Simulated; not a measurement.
Computed with DFT PBE, scalar-relativistic, plane waves, PAW. Settings: cutoff 420 eV, Γ-centred meshes spaced at most about 0.3 Å⁻¹, and about 0.25 Å⁻¹ or finer for metals (2π included), Gaussian smearing. No spin polarisation.

These are static total energies at zero pressure.

Task: Which of these relaxed structures of Ge5Pd is the lowest in energy?
A.

```cif
data_structure
_symmetry_space_group_name_H-M 'F-43m'
_symmetry_Int_Tables_number 216
_cell_length_a 7.7641
_cell_length_b 7.7641
_cell_length_c 7.7641
_cell_angle_alpha 90.000
_cell_angle_beta 90.000
_cell_angle_gamma 90.000
_cell_volume 468.02
loop_
_atom_site_label
_atom_site_type_symbol
_atom_site_symmetry_multiplicity
_atom_site_Wyckoff_symbol
_atom_site_fract_x
_atom_site_fract_y
_atom_site_fract_z
_atom_site_occupancy
Ge1 Ge 16 e 0.62514 0.12514 0.12514 1
Ge2 Ge 4 c 0.25000 0.25000 0.25000 1
Pd1 Pd 4 a 0.00000 0.00000 0.00000 1
```

B.

```cif
data_structure
_symmetry_space_group_name_H-M 'P6/mmm'
_symmetry_Int_Tables_number 191
_cell_length_a 5.1520
_cell_length_b 5.1520
_cell_length_c 5.2744
_cell_angle_alpha 90.000
_cell_angle_beta 90.000
_cell_angle_gamma 120.000
_cell_volume 121.24
loop_
_atom_site_label
_atom_site_type_symbol
_atom_site_symmetry_multiplicity
_atom_site_Wyckoff_symbol
_atom_site_fract_x
_atom_site_fract_y
_atom_site_fract_z
_atom_site_occupancy
Ge1 Ge 3 g 0.00000 0.50000 0.50000 1
Ge2 Ge 2 c 0.33333 0.66667 0.00000 1
Pd1 Pd 1 a 0.00000 0.00000 0.00000 1
```

C.

```cif
data_structure
_symmetry_space_group_name_H-M 'P6/mmm'
_symmetry_Int_Tables_number 191
_cell_length_a 4.8622
_cell_length_b 4.8622
_cell_length_c 5.3224
_cell_angle_alpha 90.000
_cell_angle_beta 90.000
_cell_angle_gamma 120.000
_cell_volume 108.97
loop_
_atom_site_label
_atom_site_type_symbol
_atom_site_symmetry_multiplicity
_atom_site_Wyckoff_symbol
_atom_site_fract_x
_atom_site_fract_y
_atom_site_fract_z
_atom_site_occupancy
Ge1 Ge 2 d 0.33333 0.66667 0.50000 1
Ge2 Ge 2 c 0.33333 0.66667 0.00000 1
Ge3 Ge 1 b 0.00000 0.00000 0.50000 1
Pd1 Pd 1 a 0.00000 0.00000 0.00000 1
```

D.

```cif
data_structure
_symmetry_space_group_name_H-M 'P-6m2'
_symmetry_Int_Tables_number 187
_cell_length_a 3.0235
_cell_length_b 3.0235
_cell_length_c 13.9946
_cell_angle_alpha 90.000
_cell_angle_beta 90.000
_cell_angle_gamma 120.000
_cell_volume 110.80
loop_
_atom_site_label
_atom_site_type_symbol
_atom_site_symmetry_multiplicity
_atom_site_Wyckoff_symbol
_atom_site_fract_x
_atom_site_fract_y
_atom_site_fract_z
_atom_site_occupancy
Ge1 Ge 2 i 0.66667 0.33333 0.85422 1
Ge2 Ge 2 g 0.00000 0.00000 0.67679 1
Ge3 Ge 1 f 0.66667 0.33333 0.50000 1
Pd1 Pd 1 a 0.00000 0.00000 0.00000 1
```

Result: C. The next of these, D, lies 66 meV/atom higher. Forms: C P6/mmm; D P-6m2; A F-43m; B P6/mmm. Counting Ge atoms around Pd (those within 1.25 times the shortest such distance or 1.15 times the sum of covalent radii; a plus sign parts nearer from farther groups; the shortest distance is added where it exceeds 1.18 times the sum of covalent radii): C has Pd 8; D has Pd 6; A has Pd 16 from 3.2 Å; B has Pd 6+12. B holds Ge–Ge nets (shortest 2.58 Å) (bonds between like non-metal atoms; other contacts aren't counted). All come from invented guesses. Even the lowest of the cells shown lies +0.08 eV/atom against the elements.

For metals, differences of a few meV/atom aren't resolved. Cells relaxed within their symmetry can be saddle points. Some candidate types were left out of the draw beforehand, so a known form may be missing.
